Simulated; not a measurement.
An input:

```yaml
crystal:
  lattice:
    - [14.0, 0.0, 0.0]
    - [0.0, 14.4, 0.0]
    - [0.0, 0.0, 14.8]
  atoms:
    - { symbol: Ir, position: [0.5, 0.5, 0.5], spin: 1.0 }
  symmetry: { detect: false, time_reversal: true }
hamiltonian:
  xc: rpbe
  pseudopotentials:
    kind: paw
    paw:
      Ir: "pseudopotentials/Ir.paw"
basis:
  ecutwfc: 420
  fft_grid_basis: typed
kpoints:
  mp_grid: { grid: [1, 1, 1], shift: [0, 0, 0] }
magnetization:
  spin_polarized: true
scf:
  occupations: { method: fermi_dirac, width: 0.01 }
output:
  write_density: true
  write_potential: true
  elf: true
  volumetric_format: npy
```

Output

```
Engine: dft, aarch64-unknown-linux-gnu
Pseudopotentials: kind: paw
Pseudopotential: Ir, paw, valence charge 17, recommended cutoff 420 eV (normal) 
Functional definition: RPBE
  parameter kappa = 0.804
  parameter beta = 0.06672455060314922
  exchange = rpbe_x(kappa = kappa, mu = beta*pi^2/3)
  correlation = pbe_c(beta = beta)
Crystal: 1 atoms, lattice volume = 2983.680 Å³
Basis set: ecut = 420 eV, 58327 PW (Γ)
Bands: 13, of which v1, the nominal top of the filled ones, is band 9 counted from 1 (8 counted from 0)
Symmetry: 1 space group operations
k-points: 1
Non-local potential: Ir, projectors of the file, l = 0: 3, l = 1: 2, l = 2: 2, l = 3: 1
PAW form: soft (Blöchl's): semilocal exchange-correlation on the pseudo side does not see the compensation charge
PAW frozen core: Ir, regenerated for the run's functional, and the local potential with it (the file was generated under x = pbe(κ = 0.804, μ = 0.2195149727645171), c = pbe(β = 0.06672455060314922))
PAW one-centre angular grid: Ir, 590 points (default); XC on 64 Gauss nodes
Initial density: superposition of atomic densities (neutral atoms: chi_scale 0, normalization atom)
Starting moments: Σ|m| = 1 μB on 1 of 1 site
Initial wavefunctions: pseudopotential atomic-orbital guess
Functional: x = rpbe, c = pbe(β = 0.06672455060314922)
iter 1 solved again at ethr=3.58e-4 eV; its pass at ethr=3.10e-3 eV (dr2=6.09e-2 eV) is discarded
SCF iter   1: F=—  HF=-11941.747946 eV  |F-HF|=—  |Δ(HF+E_count)|=         —  Δρ=6.84e-3 (↑6.84e-3 ↓5.82e-3)  dr2=6.19e-2  dr2_m=1.09e0  M=3.000 μB ∫|m|=3.004 μB  β_m=0.30  ethr=3.58e-4  ⟨swp⟩=3.0  Hψ=210  notcnv=0
Mixer restart at iter 1: flushing history
SCF iter   2: F=—  HF=-11941.665762 eV  |F-HF|=—  |Δ(HF+E_count)|=   8.22e-2  Δρ=4.70e-3 (↑4.70e-3 ↓3.99e-3)  dr2=3.13e-2  dr2_m=5.15e-1  M=3.000 μB ∫|m|=3.004 μB  β_m=0.63  ethr=3.58e-4  ⟨swp⟩=2.5  Hψ=46  notcnv=0
SCF iter   3: F=—  HF=-11941.655279 eV  |F-HF|=—  |Δ(HF+E_count)|=   1.05e-2  Δρ=5.86e-4 (↑1.79e-4 ↓5.86e-4)  dr2=1.33e-2  dr2_m=3.26e-3  M=3.000 μB ∫|m|=3.004 μB  β_m=0.81  ethr=1.84e-4  ⟨swp⟩=3.0  Hψ=55  notcnv=0
SCF iter   4: F=—  HF=-11942.399307 eV  |F-HF|=—  |Δ(HF+E_count)|=         —  Δρ=7.16e-3 (↑3.32e-4 ↓7.16e-3)  dr2=3.44e-1  dr2_m=3.51e-1  M=3.000 μB ∫|m|=3.006 μB  β_m=1.00  ethr=7.81e-5  ⟨swp⟩=3.0  Hψ=58  notcnv=0  κ⁻¹=5.0e-4(r=2)
SCF iter   5: F=—  HF=-11942.126827 eV  |F-HF|=—  |Δ(HF+E_count)|=   2.72e-1  Δρ=2.30e-3 (↑4.56e-4 ↓2.30e-3)  dr2=1.78e-1  dr2_m=3.77e-2  M=3.000 μB ∫|m|=3.010 μB  β_m=0.81  ethr=2.94e-4  ⟨swp⟩=2.5  Hψ=57  notcnv=0
SCF iter   6: F=—  HF=-11942.183302 eV  |F-HF|=—  |Δ(HF+E_count)|=   5.65e-2  Δρ=1.01e-3 (↑3.97e-4 ↓1.01e-3)  dr2=1.43e-2  dr2_m=1.13e-2  M=3.000 μB ∫|m|=3.023 μB  β_m=0.91  ethr=2.94e-4  ⟨swp⟩=3.5  Hψ=70  notcnv=0  defer=1
...
SCF iter  18: F=-11942.208691 eV  HF=-11942.208691 eV  |F-HF|=3.28e-9  |Δ(HF+E_count)|=   3.11e-8  Δρ=8.44e-7 (↑8.63e-8 ↓8.44e-7)  dr2=7.16e-9  dr2_m=5.54e-9  M=3.000 μB ∫|m|=3.019 μB  ethr=3.81e-11  ⟨swp⟩=3.0  Hψ=66  notcnv=0
SCF 1 converged in 18 iterations: F = -11942.208691 eV  dr2 = 7.16e-9
iteration 18: the least curvature of the free energy that was read at this close is 0.001 (0.097 in the run's own bands): near zero (its residual is 0.005), and the free energy falls along no way that was tried (none was if the reading's last walks met no value under 0.05)
WARN: The output density's exchange-correlation potential varies sharply where the density is thin. Do not read a vacuum level from v_tot or v_xc, or from such a field of the output density. On a cell that repeats whose density bears no net charge and no dipole along the vacuum's axis use v_es (v_loc + v_h of the components); under efield.dipole_correction with no amplitude use v_es + v_field, which holds any external_charges[].barrier, or the levels of the report's work_function block, which leave it out; under a non-zero efield.amplitude the vacuum is tilted and has no level; on a cell that repeats and bears such a dipole with no correction it is tilted too, and efield.dipole_correction with no amplitude gives each side of its ramp a level where efield: is served; in a cell that repeats whose density bears a net charge (total_charge, or a fill off its count) it is curved and has none; of a slab under crystal.periodic whose density bears no net charge use v_es, which has a level on each side, short of where the two are joined; of another it falls or rises all the way out and has none; of a slab beside external_charges read slab_vacuum_level instead, which it has where they leave it neutral. The grid or the basis barely resolves most such structure, and the values can differ between equally converged runs; as a rule a tighter scf.convergence.dr2_threshold does not remove it. Where the density itself ripples (under the LDA too) a higher basis.ecutwfc lessens it. The files hold the spikes' plane waves up to the density's cutoff. Files: v_tot_of_output_density and the like, and their columns of v_z.tsv (output.write_potential); v_xc_of_output_density and the like, and their columns of v_comp_z.tsv (output.write_potential_components). Measured: with its Gaussian average of σ = 0.25 Å subtracted twice, the exchange-correlation potential is over 0.1 eV at 7594 of the grid points where the equally averaged density (valence and model cores) is under 1e-3 e/Å³, and 3.77 eV at the most among them, at an averaged density of 8.7e-4 e/Å³. The input density's (outcome.potential() and, of a run that writes arrays, v_tot and v_xc) is over 0.1 eV, so measured, at 7539 points of its own thin density, 3.76 eV at the most. See output.write_potential in the manual, Limitations
SCF converged after 18 iterations
Magnetization: 3.0000 μB (10.0000 up, 7.0000 down)
Absolute magnetization: 3.0199 μB (∫|ρ↑−ρ↓|, with the PAW one-centre terms)
Spin contamination: 0.0034 ħ² per cell (⟨S²⟩ above its minimum at these occupations)
Per-site moments (μB) at R_I (Å): [(3.0000045580438095, 5.775)]
Free energy (F): -11942.208691 eV
Harris-Foulkes:  -11942.208691 eV  (|F-HF|=3.28e-9)
Internal energy: -11942.208688 eV  (E = F + TS)
E sigma→0 (E₀):  -11942.208689 eV
Entropy (-TS):   -0.000003 eV (-0.003 meV/atom)
Fermi energy:    -4.891083 eV
--- Per-component energies (eV) ---
  E_band       = -563.481662
  E_kinetic    = 618.165260
  E_local      = -4720.226969  (includes V_loc(G=0)·N_el)
  E_nonlocal   = 77.978201
  E_hartree    = 1992.814478
  E_xc         = -262.517990
  E_vxc        = -291.205295  (∫ρ·V_xc dr)
  E_paw        = -9238.627001  (= ΣΔE_a)
  E_vpaw       = -233.824900  (= ΣTr[D̂ρ^β])
  E_aug_tail   = 0.000070  (compensation charges beyond the density's cutoff)
  E_ewald      = -409.763215
  E_core_change = -0.031522  (= ΣΔE_core)
  E_smearing   = -0.000003  (= −TS)
  E_closure    = 0.000000  (closes the sum)
  Σ components = -11942.208691   (vs F -11942.208691, Δ=0.00e0)
--- Band table (eV) ---
  k-point 0 ↑: bands = ["-96.4772", "-53.6379", "-53.6377", "-53.3685", "-7.1254", "-7.1253", "-6.6076", "-6.2813", "-6.2811", "-5.7712", "-1.2059", "-1.2051", "-0.8614"]
  k-point 0 ↓: bands = ["-95.3749", "-52.1678", "-52.1676", "-51.9611", "-5.2461", "-5.2461", "-5.0049", "-4.7773", "-4.3192", "-4.3191", "-0.6542", "-0.5658", "-0.5633"]
```

Launched by

```sh
dft run input.yaml --threads 4 --pin off --max-ram 8192MiB --backend cpu --events-out ev --progress --plain --runs-dir out
```

On 4 threads of Arm Neoverse V2 (shared host) this took about 38 s of wall time and 140 s of CPU time, with 1.6 GiB at the peak.
